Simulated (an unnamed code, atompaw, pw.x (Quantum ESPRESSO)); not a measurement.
## From atom to crystal: PAW (atompaw) potential for potassium (K)

```json
{
  "Element": "K (Z = 19)",
  "Generator": "atompaw 4.2.0.5",
  "Type": "PAW",
  "Functional": "PBE",
  "Relativity": "scalar-relativistic",
  "Frozen core": "[Ne]",
  "Valence charge": "9",
  "Reference configuration": "3s2 3p6 4s1 4p0",
  "Partial waves": "3s (bound): rc 1.95 bohr; 4s (bound): rc 2.54 bohr; 3p (bound): rc 2.05 bohr; 4p (bound, empty): rc 2.65 bohr; 3d channel at -0.05 Ry: rc 2.65 bohr",
  "Local potential": "troulliermartins scheme with l = 3 at 0 Ry, radius 2.55 bohr",
  "Core correction": "smooth core density matched at 2.40 bohr",
  "Augmentation charge": "besselshape compensation charge, radius 2.00 bohr; PAW radius 2.65 bohr; waves and projectors: custom polynom2 7 10 vanderbiltortho"
}
```

Atomic tests: cutoffs needed: 18 Ry and 25 Ry (the cutoffs (Ry, on a coarse ladder) from which the occupation-weighted sum of valence levels, in a spherical-Bessel basis at the reference potential, stays within 10 and 1 mRy of its value at 400 Ry); ghost test: no extra level below or beside the all-electron valence levels (s, p, d, f tested) (spherical-Bessel basis up to 400 Ry, 20 bohr box); lowest eigenvalue of the overlap operator: 0.36 (s channel).

Crystal test: diamond K in pw.x 7.5, no spin, 8³ k-points, Fermi–Dirac smearing 0.01 Ry, cutoffs 40/400 Ry. The reference is all-electron LAPW (unnamed code) with the same functional, mesh and smearing; V0 and B0 come from Birch–Murnaghan fits to the pressures at five volumes. Errors are pseudo minus all-electron; Δ is the rms difference of the E(V) curves that follow from these fits, minima aligned, over ±6 % about the mean V0. Mesh and smearing are coarse, so the numbers serve the comparison and aren't converged zero-temperature values; the lattice is a test structure that the element need not adopt.

All-electron: a0 = 9.641 Å (V0 = 112.02 Å³/atom), B0 = 1.2 GPa.

Problem. How far does the potential miss the all-electron equation of state?

Solution. mean pressure error (GPa): +0.00; a0 (Å): 9.644; a0 error (%): +0.03; B0 error (%): +1.8; Δ (meV/atom): 0.0.

```
V (Å³/atom)  P all-electron (GPa)  P pseudo (GPa)
    106.732                  0.06            0.07
    109.540                  0.03            0.03
    112.349                 -0.00           -0.00
    115.158                 -0.03           -0.03
    117.966                 -0.06           -0.06
```

Problem. At the middle volume, how do free energy and pressure move when the wave cutoff is lowered (ecutrho held at 400 Ry)?

Solution.

```csv
cutoff (Ry),shift of F (meV/atom),shift of P (GPa)
18,+85.4,-0.93
24,+1.3,-0.02
32,+0.2,-0.00
```

The 8 pw.x runs together took about 6.4 min on one core of a shared server CPU.
